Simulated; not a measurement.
What settings do to one calculation: N started on an O site next to an O vacancy in spinel ZnAl2O4, 13 atoms, charge −1

unnamed code (PAW, plane waves), atoms fixed. The base input:

```yaml
crystal:
  lattice:
    - [0.000000, 4.045403, 4.045403]
    - [4.045403, 0.000000, 4.045403]
    - [4.045403, 4.045403, 0.000000]
  atoms:
    - { symbol: Zn, position: [0.110905, 0.153731, 0.123864] }
    - { symbol: Zn, position: [0.906363, 0.877058, 0.854981] }
    - { symbol: Al, position: [0.486534, 0.511680, 0.511743] }
    - { symbol: Al, position: [0.502506, 0.460329, 0.030802] }
    - { symbol: Al, position: [0.492414, 0.997112, 0.505692] }
    - { symbol: Al, position: [0.013238, 0.480983, 0.507059] }
    - { symbol: N, position: [0.269527, 0.255547, 0.727465] }
    - { symbol: O, position: [0.238928, 0.715017, 0.241498] }
    - { symbol: O, position: [0.726143, 0.258868, 0.263635] }
    - { symbol: O, position: [0.727553, 0.712640, 0.312001] }
    - { symbol: O, position: [0.756132, 0.737188, 0.714021] }
    - { symbol: O, position: [0.776292, 0.265219, 0.754930] }
    - { symbol: O, position: [0.275338, 0.759643, 0.716946] }
kpoints:
  mp_grid: { grid: [2, 2, 2], shift: [0.5, 0.5, 0.5] }
hamiltonian:
  xc: pbesol
total_charge: -1
scf:
  occupations: { method: fermi_dirac, width: 0.01 }
output:
  forces: true
  eigenvalues: true
  populations: true
  charged_corrections: { epsilon: 8.5 }
```

Command:

```sh
dft run in.yaml --threads 8 --pin off --max-ram 13300MiB --runs-dir r --events-out ev --progress --plain
```

It converged in 12 iterations and 1.8 s of wall time on 8 threads of a Platinum 8375C processor, on a host shared with other runs; peak host memory 0.52 GiB; largest force component 3.76 eV/Å. The cutoff was the default, 420 eV. The base isn't a converged reference: it has few k points, and its atoms are unrelaxed. Each run below changes the keys shown and caps the iterations.

```csv
run,changed,ending,iterations,free energy less the base (meV per atom),rms change of forces (eV/Å),change of pressure (GPa),"wall time (s, shared host)"
1,"dispersion d3bjatm, mixing beta 0.6, n_extra_bands 1, max_iter 90",converged,12,other zero,0.002,–,1.5 CPU
2,"dr2_threshold 1e-05, occupations cold, max_iter 70",converged,9,0.0,0.000,–,1.5 CPU
3,"accuracy high, max_iter 80",converged,15,0.0,0.000,–,1.5 CPU
4,"mixing algorithm broyden, mixing beta 1.0, max_iter 50",converged,13,0.0,0.000,–,1.1 CPU
5,"mixing algorithm linear, max_iter 80",refused,–,–,–,–,–
6,"accuracy high, max_iter 80",converged,15,0.0,0.000,–,1.5 CPU
7,"xc lda, ecutrho_ratio 2, max_iter 80, total_charge 5",converged,15,other zero,2.313,–,1.3 CPU
8,"max_iter 60, total_charge 1",converged,11,other zero,1.866,–,1.5 CPU
```

«Other zero»: another functional, charge or dispersion term moves the zero of energy, so the difference says nothing of accuracy.

Problem. Which changes leave the result alone, and which of the same physical model moves the forces most?

Solution. The forces move by under 0.002 eV/Å in runs 2, 3, 4, 6. Among the runs with the same functional, charge and dispersion term, none moves them by over 0.01 eV/Å.

Problem. Why did some runs give no result?

Solution. - run 5: YAML parse error: error: line 28 column 24: unknown variant `linear`, expected one of auto, anderson, broyden, msr1

Hardware for the timed runs behind this: 8 threads of Intel Xeon Platinum 8375C. The machines were shared with other jobs. The program was a development build.
